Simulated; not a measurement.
What DFT gives for Ga₂HI

```
I Ga H
1.0
     4.24796    0.00000    0.00000
     2.12398   -8.66888    0.00000
     0.00000    0.00000   -5.36322
I Ga H
2 4 2
Direct
  0.68600 0.62800 0.75000
  0.31400 0.37200 0.25000
  0.28520 0.42960 0.70740
  0.71480 0.57040 0.20740
  0.07380 0.85240 0.70980
  0.92620 0.14760 0.20980
  0.00543 0.98913 0.59239
  0.99457 0.01087 0.09239
```

Method: PBE, no spin polarisation; PAW, plane waves to 420 eV, 8×8×6 Γ-centred mesh, fermi-dirac occupations (width 0.1 eV), atoms fixed.

What does the stress say?

The pressure is 14.4 GPa (compression positive), so with the atoms held at these fractions the cell would first expand; the forces are large, so a full relaxation may end otherwise. The principal stresses 9.1, 16.3, 17.7 GPa differ, so its shape would change too.

How is the charge shared?

Bader charges in e: Ga +0.29 to +0.46, H -0.38, I -0.37. In the mean Ga gives up most and H takes most.

Metal or insulator?

It is a metal, with about 2.6 states/eV a cell as the mean within 0.25 eV of the Fermi level, mostly Ga p (63 %) and Ga s (16 %).

Is it stable against the elements?

0.94 eV an atom against the elements' usual phases (free molecules for gases, crystals otherwise, with no correction for O₂ or N₂), so at this geometry it isn't bound against them. Relaxing would lower it.

Origin: a known structure type with other elements, at an estimated volume, so it need not be a known compound. Caveats: atoms or cell far from equilibrium.

The run behind this (8 atoms in its input) took 3 min of wall time on one thread of Intel Xeon 6975P-C (Granite Rapids). The command was `dft run input.yaml --threads 1 --pin off --max-ram 2560MiB --backend cpu --events-out ev --progress --plain --runs-dir out`. The host was shared, and the program was a development build.
